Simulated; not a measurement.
**Does a hole trap itself on O in LuAsO4?**

All numbers are calculated (PBE+U (O 7 eV), collinear spin, no spin-orbit coupling; PAW set soft_2, 420 eV, k-mesh 2×2×2), not measured.

The relaxed host crystal (Kohn–Sham gap 5.89 eV):

```
As Lu O
1.0
    -3.51065    3.51065    3.17509
     3.51065   -3.51065    3.17509
     3.51065    3.51065   -3.17509
As Lu O
2 2 8
Cartesian
  0.0000 0.0000 3.1751
  3.5107 0.0000 1.5875
  0.0000 3.5107 1.5875
  0.0000 0.0000 0.0000
  3.5107 2.2392 -1.0957
  3.5107 1.2715 2.6832
  3.5107 -1.2715 2.6832
  0.0000 1.2715 2.0794
  1.2715 0.0000 4.2708
  4.7821 0.0000 0.4918
  2.2392 0.0000 0.4918
  2.2392 3.5107 1.0957
```

One electron is taken from a supercell of 24 atoms over a uniform background. One run starts the hole on one O atom with its shell distorted, the others start it spread over all O atoms.

Does it trap?



```tsv
start	energy over the spread, relaxed state (eV)	moment on the O atom (μB)	largest moment elsewhere (μB)	mean distance to its nearest As (Å; 1.678 in the host)
on one atom, shell distorted	-1.11	0.76	0.01	1.826
spread, atoms relaxed	0.00	0.05	0.05	1.679
spread, atoms held	0.00	0.05	0.05	1.678
```

The hole stays on the atom (moment 0.76 μB), and this state lies 1.11 eV below the spread one. So it traps itself at this level of theory. The shell widens by 0.15 Å, as it does where an atom and its neighbours attract each other less.

Relaxed cell with the trapped carrier:

```
trapped
1.0
     0.0000    0.0000   -6.3502
     0.0000    7.0213    0.0000
     7.0213    0.0000    0.0000
As Lu O
4 4 16
Direct
  0.4996 0.9986 0.9999
  0.9865 0.5259 0.4999
  0.7539 0.0058 0.4999
  0.2465 0.4972 0.9999
  0.7454 0.4974 0.9999
  0.2606 0.9860 0.4999
  0.9991 0.9981 0.9999
  0.5067 0.5046 0.4999
  0.1542 0.3147 0.4999
  0.6692 0.8151 0.9998
  0.5778 0.1852 0.4998
  0.0764 0.6795 0.9998
  0.5846 0.8201 0.4999
  0.0715 0.3183 0.0000
  0.6728 0.1793 0.9999
  0.1844 0.6765 0.4999
  0.3282 0.0000 0.1825
  0.8266 0.5073 0.6825
  0.9285 0.0005 0.6790
  0.4154 0.4927 0.1850
  0.9285 0.0005 0.3207
  0.4153 0.4927 0.8147
  0.8266 0.5075 0.3173
  0.3282 0.0002 0.8172
```

Caveats: the spread carrier fills a band of a small cell, which overstates trapping; the result hangs on the U chosen (O p shell); only this site and start were tried.

Cost: 8 of the runs behind this needed 5.2 s to 2 min of wall time each (median 18 s), on 8 threads of Arm Neoverse V2. Among them: PBE+U single point (2 runs, 24 atoms), 5.2 to 16 s each; PBE+U cell relaxation (2 runs, 12 atoms), 12 to 21 s each; PBE+U relaxation (2 runs, 24 atoms), 25 to 70 s each; PBE phonon run, 2 min. Launch command: `dft run input.yaml --threads 8 --pin off --max-ram 14336MiB --backend cpu --events-out ev --progress --plain --runs-dir out`. This isn't a like-for-like benchmark. The machines were shared with other jobs. The program was a development build.
